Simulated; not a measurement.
Input

```yaml
crystal:
  lattice:
    - [14.0, 0.0, 0.0]
    - [0.0, 14.4, 0.0]
    - [0.0, 0.0, 14.8]
  atoms:
    - { symbol: Os, position: [0.5, 0.5, 0.5], spin: 6.0 }
  symmetry: { detect: false, time_reversal: true }
hamiltonian:
  xc: blyp
  pseudopotentials:
    kind: paw
    paw:
      Os: "pseudopotentials/Os.paw"
basis:
  ecutwfc: 420
  fft_grid_basis: typed
kpoints:
  mp_grid: { grid: [1, 1, 1], shift: [0, 0, 0] }
magnetization:
  spin_polarized: true
scf:
  occupations: { method: fermi_dirac, width: 0.01 }
```

and its output:

```
Warning: where an SCF of this run starts from atoms to list the orders of its open shells, Os (site 0, from 0) starts with 4.00 μB on its 5d shell, in the place of the 6.00 μB that the deck gives it: its open shells can hold no more by Hund's first rule. To start from spheres of the given moment, type scf.initial_density.shell_occupations: []
Engine: dft, aarch64-unknown-linux-gnu
Pseudopotentials: kind: paw
Pseudopotential: Os, paw, valence charge 16, recommended cutoff 420 eV (normal) 
Functional definition: BLYP
  parameter beta = 0.0042
  parameter a = 0.04918
  parameter b = 0.132
  parameter c = 0.2533
  parameter d = 0.349
  exchange = b88_x(beta = beta)
  correlation = lyp_c(a = a, b = b, c = c, d = d)
Crystal: 1 atoms, lattice volume = 2983.680 Å³
Basis set: ecut = 420 eV, 58327 PW (Γ), exchange–correlation on 192×200×200 points (8 copies of the dense FFT grid, shifted against one another)
Bands: 15, of which v1, the nominal top of the filled ones, is band 8 counted from 1 (7 counted from 0)
Symmetry: 1 space group operations
k-points: 1
Non-local potential: Os, projectors of the file, l = 0: 3, l = 1: 2, l = 2: 2, l = 3: 1
PAW form: soft (Blöchl's): semilocal exchange-correlation on the pseudo side does not see the compensation charge
PAW frozen core: Os, regenerated for the run's functional, and the local potential with it (the file was generated under x = pbe(κ = 0.804, μ = 0.2195149727645171), c = pbe(β = 0.06672455060314922))
PAW one-centre angular grid: Os, 590 points (default); XC on 64 Gauss nodes
Initial density: superposition of atomic densities (neutral atoms: chi_scale 0, normalization atom)
Starting moments: Σ|m| = 6 μB on 1 of 1 site
Initial wavefunctions: pseudopotential atomic-orbital guess
Functional: x = b88, c = lyp
iter 1 solved again at ethr=1.12e-5 eV; its pass at ethr=3.10e-3 eV (dr2=1.79e-3 eV) is discarded
SCF iter   1: F=—  HF=-11402.256077 eV  |F-HF|=—  |Δ(HF+E_count)|=         —  Δρ=5.21e-4 (↑5.21e-4 ↓4.16e-4)  dr2=1.83e-3  dr2_m=5.68e-3  M=4.000 μB ∫|m|=4.023 μB  β_m=0.30  ethr=1.12e-5  ⟨swp⟩=4.0  Hψ=278  notcnv=0
Mixer restart at iter 1: flushing history
spin=Collinear: Resta preconditioning applied to the charge; magnetization (m = ρ↑ − ρ↓) channel mixes plain (no charge-response kernel on spin).
SCF iter   2: F=—  HF=-11402.293398 eV  |F-HF|=—  |Δ(HF+E_count)|=         —  Δρ=3.62e-3 (↑3.58e-4 ↓3.62e-3)  dr2=9.48e-2  dr2_m=9.18e-2  M=4.000 μB ∫|m|=4.026 μB  β_m=0.30  ethr=1.12e-5  ⟨swp⟩=5.0  Hψ=62  notcnv=0
Mixer restart at iter 2: flushing history
SCF iter   3: F=—  HF=-11402.406274 eV  |F-HF|=—  |Δ(HF+E_count)|=         —  Δρ=2.58e-3 (↑2.61e-4 ↓2.58e-3)  dr2=4.62e-2  dr2_m=4.89e-2  M=4.000 μB ∫|m|=4.026 μB  β_m=1.00  ethr=1.12e-5  ⟨swp⟩=4.0  Hψ=72  notcnv=0
SCF iter   4: F=—  HF=-11402.368389 eV  |F-HF|=—  |Δ(HF+E_count)|=   3.79e-2  Δρ=1.58e-4 (↑1.58e-4 ↓9.23e-5)  dr2=7.36e-5  dr2_m=4.01e-4  M=4.000 μB ∫|m|=4.028 μB  β_m=0.30  ethr=3.13e-4  ⟨swp⟩=3.5  Hψ=61  notcnv=0
SCF iter   5: F=—  HF=-11402.368612 eV  |F-HF|=—  |Δ(HF+E_count)|=   2.24e-4  Δρ=1.14e-4 (↑1.14e-4 ↓6.73e-5)  dr2=2.68e-5  dr2_m=2.12e-4  M=4.000 μB ∫|m|=4.028 μB  β_m=0.65  ethr=4.60e-7  ⟨swp⟩=3.0  Hψ=61  notcnv=0  defer=1
SCF iter   6: F=—  HF=-11402.368896 eV  |F-HF|=—  |Δ(HF+E_count)|=   2.84e-4  Δρ=1.29e-5 (↑1.29e-5 ↓6.97e-6)  dr2=1.06e-5  dr2_m=1.15e-6  M=4.000 μB ∫|m|=4.028 μB  β_m=0.56  ethr=1.67e-7  ⟨swp⟩=2.0  Hψ=53  notcnv=0  defer=1
SCF iter   7: F=—  HF=-11402.368892 eV  |F-HF|=—  |Δ(HF+E_count)|=   4.20e-6  Δρ=7.87e-7 (↑7.69e-7 ↓7.87e-7)  dr2=8.84e-9  dr2_m=1.16e-8  M=4.000 μB ∫|m|=4.028 μB  β_m=0.57  ethr=6.62e-8  ⟨swp⟩=2.5  Hψ=55  notcnv=0  defer=1
SCF iter   8: F=—  HF=-11402.368892 eV  |F-HF|=—  |Δ(HF+E_count)|=   3.30e-8  Δρ=4.77e-7 (↑3.75e-7 ↓4.77e-7)  dr2=2.52e-9  dr2_m=3.43e-9  M=4.000 μB ∫|m|=4.028 μB  β_m=0.79  ethr=5.53e-11  ⟨swp⟩=2.5  Hψ=47  notcnv=0  defer=1
SCF iter   9: F=—  HF=-11402.368892 eV  |F-HF|=—  |Δ(HF+E_count)|=   1.45e-8  Δρ=4.50e-7 (↑7.99e-8 ↓4.50e-7)  dr2=2.40e-9  dr2_m=1.65e-9  M=4.000 μB ∫|m|=4.028 μB  β_m=0.89  ethr=1.58e-11  ⟨swp⟩=2.0  Hψ=46  notcnv=0  defer=1
SCF iter  10: F=—  HF=-11402.368892 eV  |F-HF|=—  |Δ(HF+E_count)|=   2.88e-9  Δρ=3.22e-7 (↑6.57e-8 ↓3.22e-7)  dr2=8.37e-10  dr2_m=9.48e-10  M=4.000 μB ∫|m|=4.028 μB  β_m=0.95  ethr=1.50e-11  ⟨swp⟩=2.0  Hψ=45  notcnv=0  defer=1
SCF iter  11: F=—  HF=-11402.368892 eV  |F-HF|=—  |Δ(HF+E_count)|=   6.09e-9  Δρ=4.04e-7 (↑6.81e-8 ↓4.04e-7)  dr2=3.37e-9  dr2_m=1.14e-9  M=4.000 μB ∫|m|=4.028 μB  β_m=0.81  ethr=5.23e-12  ⟨swp⟩=2.5  Hψ=49  notcnv=0  defer=1  recentre
iter 12 did not close the SCF: its close was put off for the exchange–correlation potential of the local minority spin (scf_convergence_deferred on its scf_iter line)
SCF iter  12: F=-11402.368892 eV  HF=-11402.368892 eV  |F-HF|=1.85e-8  |Δ(HF+E_count)|=   8.13e-9  Δρ=2.54e-6 (↑7.07e-8 ↓2.54e-6)  dr2=9.31e-8  dr2_m=4.42e-8  M=4.000 μB ∫|m|=4.028 μB  β_m=0.88  ethr=5.23e-12  ⟨swp⟩=1.0  Hψ=98  notcnv=0
iter 13 met the thresholds in force, and the SCF goes on: an eigenvalue changes by 1.52 meV, over its tolerance of 1.00 meV (output.eigenvalues, Limitations)
SCF iter  13: F=-11402.368892 eV  HF=-11402.368892 eV  |F-HF|=1.83e-9  |Δ(HF+E_count)|=  1.84e-10  Δρ=7.52e-7 (↑7.06e-8 ↓7.52e-7)  dr2=8.51e-9  dr2_m=3.94e-9  M=4.000 μB ∫|m|=4.028 μB  β_m=0.94  ethr=5.23e-12  ⟨swp⟩=1.0  Hψ=96  notcnv=0
SCF iter  14: F=-11402.368892 eV  HF=-11402.368892 eV  |F-HF|=4.62e-10  |Δ(HF+E_count)|=  9.09e-12  Δρ=3.92e-7 (↑2.08e-8 ↓3.92e-7)  dr2=2.29e-9  dr2_m=1.06e-9  M=4.000 μB ∫|m|=4.028 μB  ethr=5.23e-12  ⟨swp⟩=1.0  Hψ=86  notcnv=0
SCF 1 converged in 14 iterations: F = -11402.368892 eV  dr2 = 2.29e-9
iteration 14: the least curvature of the free energy that was read at this close is 0.001 (0.095 in the run's own bands): near zero (its residual is 0.006), and the free energy falls along no way that was tried (none was if the reading's last walks met no value under 0.05)
smearing (spin ↓): bands 5 to 6 share 1.000 electrons (bands counted from 0; each is filled to between 0.5000 and 0.5000 of a full level; at each k-point the levels lie within 1.5e-6 eV, against a smearing width of 0.0100 eV). The entropy term TS of this state is 0.0139 eV
SCF converged after 14 iterations
an eigenvalue changed by more than its tolerance at an iteration that met the thresholds in force, so the SCF went on 1 time: the last check found none over its tolerance
Magnetization: 4.0000 μB (10.0000 up, 6.0000 down)
Absolute magnetization: 4.0280 μB (∫|ρ↑−ρ↓|, with the PAW one-centre terms)
Spin contamination: 0.0082 ħ² per cell (⟨S²⟩ above its minimum at these occupations)
Per-site moments (μB) at R_I (Å): [(4.000018947478271, 5.775)]
Free energy (F): -11402.368892 eV
Harris-Foulkes:  -11402.368892 eV  (|F-HF|=4.62e-10)
Internal energy: -11402.355029 eV  (E = F + TS)
E sigma→0 (E₀):  -11402.361960 eV
Entropy (-TS):   -0.013863 eV (-13.863 meV/atom)
Fermi energy:    -4.870266 eV
--- Per-component energies (eV) ---
  E_band       = -532.975713
  E_kinetic    = 552.493878
  E_local      = -3982.269185  (includes V_loc(G=0)·N_el)
  E_nonlocal   = 0.134618
  E_hartree    = 1687.086383
  E_xc         = -256.346341
  E_vxc        = -269.435095  (∫ρ·V_xc dr)
  E_paw        = -9040.635880  (= ΣΔE_a)
  E_vpaw       = -208.072682  (= ΣTr[D̂ρ^β])
  E_aug_tail   = -0.000088  (compensation charges beyond the density's cutoff)
  E_ewald      = -362.973644
  E_core_change = 0.155230  (= ΣΔE_core)
  E_smearing   = -0.013863  (= −TS)
  E_closure    = 0.000000  (closes the sum)
  Σ components = -11402.368892   (vs F -11402.368892, Δ=0.00e0)
--- Band table (eV) ---
  k-point 0 ↑: bands = ["-91.6640", "-51.1926", "-51.1925", "-51.1924", "-6.9055", "-6.9055", "-6.9055", "-6.5787", "-6.5786", "-6.3020", "-1.2081", "-1.2074", "-1.2066", "-0.0167", "0.6982"]
  k-point 0 ↓: bands = ["-90.0294", "-49.1328", "-49.1328", "-49.1327", "-5.2604", "-4.8703", "-4.8703", "-4.4872", "-4.4872", "-4.4871", "-0.8733", "-0.8721", "-0.8704", "0.0077", "0.6981"]
```

Command:

```sh
dft run input.yaml --threads 4 --pin off --max-ram 8192MiB --backend cpu --events-out ev --progress --plain --runs-dir out
```

On 4 threads of Arm Neoverse N1 (shared host) this took about 89 s of wall time and 350 s of CPU time, with 1.7 GiB at the peak.
